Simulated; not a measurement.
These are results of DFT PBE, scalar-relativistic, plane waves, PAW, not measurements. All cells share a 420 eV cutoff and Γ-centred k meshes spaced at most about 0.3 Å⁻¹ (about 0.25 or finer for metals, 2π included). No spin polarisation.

These are static total energies at zero pressure.

Compare these two cells of Zr3Al2N5, each relaxed at this level.

A.

```
Zr Al N
1.0
    -1.53936    2.23699    7.87329
     1.53936   -2.23699    7.87329
     1.53936    2.23699   -7.87329
Zr Al N
3 2 5
Cartesian
  0.0000 0.0000 6.2763
  0.0000 0.0000 0.0000
  0.0000 0.0000 9.4703
  0.0000 0.0000 3.2281
  0.0000 0.0000 12.5185
  0.0000 2.2370 6.0694
  0.0000 2.2370 0.0000
  1.5394 0.0000 1.8038
  0.0000 2.2370 3.3030
  1.5394 0.0000 4.5703
```

B.

```
Zr Al N
1.0
    -1.57640    1.57640   11.10781
     1.57640   -1.57640   11.10781
     1.57640    1.57640  -11.10781
Zr Al N
3 2 5
Direct
  0.70169 0.70169 0.00000
  0.29831 0.29831 0.00000
  0.50000 0.50000 0.00000
  0.89959 0.89959 0.00000
  0.10041 0.10041 0.00000
  0.59789 0.59789 0.00000
  0.18747 0.18747 0.00000
  0.81253 0.81253 0.00000
  0.40211 0.40211 0.00000
  0.00000 0.00000 0.00000
```

Problem. Which would you expect to be lower, and how large is the difference?

Solution. A is lower, by 79 meV/atom. A has Zr and Al ordered on rock salt sites, space group Immm (No. 71), 10.8 Å³/atom and no gap on its mesh; B has Zr and Al ordered on rock salt sites, space group I4/mmm (No. 139), 11.0 Å³/atom and no gap. Counting N atoms around Al and Zr (those within 1.25 times the shortest such distance or 1.15 times the sum of covalent radii, 1.27 where that leaves under three; a plus sign parts nearer from farther groups), A has Zr 6, Al 6 and B has Zr 6, Al 1+5. In A, Zr on a site of symmetry mm2 is surrounded by 6 N at 2.22–2.30 Å, 5 Al at 3.05–3.17 Å and 7 Zr at 3.08–3.19 Å; Al is surrounded by 4 N at 2.04–2.10 Å, 2 N at 2.24 Å, 6 Zr at 3.05–3.23 Å and 6 Al at 3.06–3.08 Å; N on a site of symmetry mm2 is surrounded by 2 Al at 2.10 Å and 4 Zr at 2.25–2.37 Å; 3 more sites not described. In B, Zr on a site of symmetry 4mm has 5 N at 2.25–2.31 Å, 1 N at 2.46 Å, 8 Zr at 3.09–3.15 Å and 4 Al at 3.17 Å; Al is surrounded by 1 N at 1.93 Å, 5 N at 2.23 Å, 4 Al at 3.15 Å and 8 Zr at 3.15–3.17 Å; around N on a site of symmetry 4mm lie 1 Zr at 2.17 Å, 4 Al at 2.23 Å and 1 Zr at 2.31 Å; 3 more sites not described. Both come from invented guesses. The lowest form computed isn't among them: it has Zr and Al ordered on rock salt sites, space group I4/mmm (No. 139), 11.0 Å³/atom and lies 15 meV/atom below the best shown.

Cells relaxed within their symmetry can be saddle points. Some candidate types were left out of the draw beforehand, so a known form may be missing.
